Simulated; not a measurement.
All numbers below come from DFT PBE, scalar-relativistic, plane waves, PAW. Cutoff 420 eV, Γ-centred meshes of about 0.25 Å⁻¹ or finer for metals and 0.3 Å⁻¹ for insulators (2π included), Gaussian smearing. No spin polarisation.

Temperature and zero-point effects are left out.

Two relaxed structures of Hf4H3:

1.

Space group R-3m:H (No. 166). a = 3.215 Å, b = 3.215 Å, c = 32.469 Å, α = 90.00°, β = 90.00°, γ = 120.00°
| atom | site | symmetry | x | y | z |
| --- | --- | --- | --- | --- | --- |
| Hf | 6c | 3m | 0.3333 | 0.6667 | 0.7934 |
| Hf | 6c | 3m | 0.3333 | 0.6667 | 0.9595 |
| H | 6c | 3m | 0.3333 | 0.6667 | 0.8981 |
| H | 3a | -3m | 0.0000 | 0.0000 | 0.0000 |

2.

Space group P-43m (No. 215). a = 4.643 Å, b = 4.643 Å, c = 4.643 Å, α = 90.00°, β = 90.00°, γ = 90.00°
```json
{"atom": "Hf", "site": "4e", "symmetry": ".3m", "x": "0.7389", "y": "0.7389", "z": "0.7389"}
{"atom": "H", "site": "3d", "symmetry": "-42.m", "x": "0.0000", "y": "0.0000", "z": "0.5000"}
```

**Question.** Which form is favoured at zero pressure, and by what margin per atom?

**Answer.** Cell 2 is lower, by 62 meV/atom. Cell 1 has space group R-3m (No. 166), 13.8 Å³/atom and no gap on its mesh; cell 2 has space group P-43m (No. 215), 14.3 Å³/atom and no gap. Counting H atoms around Hf (those within 1.25 times the shortest such distance or 1.15 times the sum of covalent radii, 1.27 where that leaves under three; a plus sign parts nearer from farther groups; a slash parts the counts of unlike sites), cell 1 has Hf 3/1+3 and cell 2 has Hf 3. The lower one is the more open, so pressure narrows the difference. In cell 1, Hf on its first site is surrounded by 3 H at 2.02 Å and 12 Hf at 3.19–3.36 Å; Hf on its second site has 1 H at 2.00 Å, 3 H at 2.27 Å and 12 Hf at 3.21–3.36 Å; around H on a site of symmetry 3m lie 4 Hf at 2.00–2.02 Å; 1 more site not described. In cell 2, around Hf lie 3 H at 2.04 Å and 9 Hf at 3.14–3.29 Å; H is surrounded by 4 Hf at 2.04 Å. Both come from trial cells of a structure search, whose lowest cell (P-42m, 14.2 Å³/atom) lies 44 meV/atom below the lower of the two.

Spin–orbit coupling, which can matter for Hf, is left out. With hydrogen, zero-point motion can shift such differences by 10 meV/atom or more. With atoms moved at random, cell 2 came back. Cell 1 had no clear such test and can be a saddle point. Some types were kept out of the candidates beforehand, so the set may lack a known form.

Cost: 3 of the runs behind this (PBE cell relaxation; inputs of 7 atoms) took 16 s to 2.3 min of wall time each, on one thread of AMD EPYC 9R45 (Zen 5). Launch command: `dft run input.yaml --threads 1 --pin off --max-ram 2560MiB --backend cpu --events-out ev --progress --plain --runs-dir out`. The hosts were shared with other jobs. The program was a development build.
